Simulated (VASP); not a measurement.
# PbF₂: kinetic-energy density

PbF₂, Fm-3m (no. 225), 3 atoms in the cell. PBE; PAW potentials Pb_d, F (PBE set).

## Input

INCAR:
```
SYSTEM = PbF2
PREC = Accurate
ENCUT = 520
EDIFF = 1E-7
ISMEAR = 0
SIGMA = 0.02
LREAL = .FALSE.
LASPH = .TRUE.
ALGO = Normal
NELM = 100
ISIF = 2
LWAVE = .FALSE.
LCHARG = .TRUE.
LTAU = .TRUE.
```

KPOINTS:
```
k-points
0
Gamma
  7 7 7
```

POSCAR:
```
PbF2
1.0
    0.0000000000      2.9636600000      2.9636600000
    2.9636600000      0.0000000000      2.9636600000
    2.9636600000      2.9636600000      0.0000000000
Pb F
1 2
Direct
    0.0000000000      0.0000000000      0.0000000000
    0.7500000000      0.7500000000      0.7500000000
    0.2500000000      0.2500000000      0.2500000000
```

Commands:
```
cat potpaw_PBE.64/Pb_d/POTCAR potpaw_PBE.64/F/POTCAR > POTCAR
mpirun -np 1 vasp_std > vasp.out
```

## Result

- Kinetic energy of the pseudo orbitals (eV): 702.49

VASP 6.6.1 took 18 s on 1 core (Intel Xeon Platinum 8124M @ 3.00GHz (Skylake/Cascade Lake)), a shared host.
